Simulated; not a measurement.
Computed with DFT PBE, scalar-relativistic, plane waves, PAW. Settings: cutoff 420 eV, Γ-centred meshes spaced at most about 0.3 Å⁻¹, and about 0.25 Å⁻¹ or finer for metals (2π included), Gaussian smearing. No spin polarisation in the final relaxations.

All energies are static (0 K, no zero-point motion).

Two forms of Cs₂InPd were relaxed alike.

A.

```cif
data_structure
_symmetry_space_group_name_H-M 'Fd-3m:1'
_symmetry_Int_Tables_number 227
_cell_length_a 13.7924
_cell_length_b 13.7924
_cell_length_c 13.7924
_cell_angle_alpha 90.000
_cell_angle_beta 90.000
_cell_angle_gamma 90.000
_cell_volume 2623.73
loop_
_atom_site_label
_atom_site_type_symbol
_atom_site_symmetry_multiplicity
_atom_site_Wyckoff_symbol
_atom_site_fract_x
_atom_site_fract_y
_atom_site_fract_z
_atom_site_occupancy
Cs1 Cs 16 d 0.12500 0.62500 0.12500 1
In1 In 8 a 0.50000 0.00000 0.50000 1
Pd1 Pd 8 b 0.00000 0.00000 0.50000 1
```

B.

```cif
data_structure
_symmetry_space_group_name_H-M 'P4mm'
_symmetry_Int_Tables_number 99
_cell_length_a 5.0752
_cell_length_b 5.0752
_cell_length_c 9.6151
_cell_angle_alpha 90.000
_cell_angle_beta 90.000
_cell_angle_gamma 90.000
_cell_volume 247.66
loop_
_atom_site_label
_atom_site_type_symbol
_atom_site_symmetry_multiplicity
_atom_site_Wyckoff_symbol
_atom_site_fract_x
_atom_site_fract_y
_atom_site_fract_z
_atom_site_occupancy
Cs1 Cs 1 a 0.00000 0.00000 0.90575 1
Cs2 Cs 1 b 0.50000 0.50000 0.50901 1
In1 In 1 a 0.00000 0.00000 0.30719 1
Pd1 Pd 1 a 0.00000 0.00000 0.57562 1
```

Task: Which is lower in energy, and by how much?

Result: B is lower, by 0.43 eV/atom. A has space group Fd-3m (No. 227), 82.0 Å³/atom and no gap on its mesh; B has space group P4mm (No. 99), 61.9 Å³/atom and no gap. Counting all near atoms (those within 1.25 times the shortest distance at each site; a plus sign parts nearer from farther groups; a slash parts the counts of unlike sites), A has Cs 2, In 20+6, Pd 4 and B has Cs 1+1/4+4, In 1, Pd 1+1. The denser one is the lower, and pressure would at first widen the difference. Even the lower one lies +0.18 eV/atom against the reference forms of the elements (uncorrected), so neither is stable at this level. In A, around Cs lie 2 Pd at 2.99 Å, 6 Cs at 4.88 Å and 6 In at 5.72 Å; around In lie 12 Cs at 5.72 Å, 4 In at 5.97 Å and 4 Pd at 5.97 Å (long contacts); Pd is surrounded by 4 Cs at 2.99 Å, 4 In at 5.97 Å and 4 Pd at 5.97 Å. In B, around Cs on its first site lie 1 Pd at 3.17 Å, 1 In at 3.86 Å and 8 Cs at 5.08–5.24 Å; In has 1 Pd at 2.58 Å and 5 Cs at 3.86–4.08 Å; Pd has 1 In at 2.58 Å, 1 Cs at 3.17 Å and 4 Cs at 3.65 Å; 1 more site not described. Both come from invented guesses. A third cell relaxed alike, in P-3m1, lies 270 meV/atom below the lower of the two.

Cells relaxed within their symmetry can be saddle points.

Cost: 3 of the runs behind this (PBE cell relaxation; inputs of 4 to 8 atoms) took 2.2 to 5.1 min of wall time each, on one thread of Arm Neoverse V2. Launch command: `dft run input.yaml --threads 1 --pin off --max-ram 2560MiB --backend cpu --events-out ev --progress --plain --runs-dir out`. The hosts were shared with other jobs. The program was a development build.
